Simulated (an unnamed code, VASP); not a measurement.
## Two plane-wave programs on ZrSe2

```
Zr Se
1.0
     3.75500    0.00000    0.00000
    -1.87750    3.25193    0.00000
     0.00000    0.00000   32.00000
Zr Se
1 2
Cartesian
  0.0000 0.0000 16.0000
  0.0000 2.1680 17.5245
  1.8775 1.0840 14.4755
```

Alike in both runs: task single point; functional PBE; dispersion D3(BJ); k mesh 12 × 12 × 1; occupations gaussian, width 0.02 eV; no spin polarisation.

|  | VASP | unnamed code |
| --- | --- | --- |
| version | VASP 6.6.1 | unnamed code |
| potentials or method | VASP PAW PBE potentials, release 64 (Zr_sv, Se) | scalar-relativistic, plane waves, PAW |
| plane-wave cutoff (eV) | 520 | 420 |
| valence electrons in the cell | 24 | 44 |

```csv
,VASP,unnamed code,unnamed code less VASP
gap on the k mesh at the Fermi level (eV),0.56,0.57,+0.002
least direct gap on the mesh (eV),1.12,1.12,+0.004
rms of the force components (eV/Å),0.355,0.346,-0.0096
```

Atom by atom the forces differ by 0.010 eV/Å (rms over components). With one functional, cell and mesh, what is left measures potentials, basis and numerics. The two sets of potentials don't hold the same shells in valence.

Run times:

|  | VASP | unnamed code |
| --- | --- | --- |
| wall time | not given | 16 s |
| run on | 1 core | 1 thread |
| processor | AMD EPYC 9R14 (Zen 4) | Arm Neoverse V2 |
| launch command | `mpirun -np 1 vasp_std > vasp.out` | `dft run input.yaml --threads 1 --pin off --max-ram 3072MiB --backend cpu --events-out ev --progress --plain --runs-dir out` |

Each time is that of a single run on a shared host, so it is rough. A time includes anything else that the run computed. The unnamed code was a development build. These times show the scale of the cost.
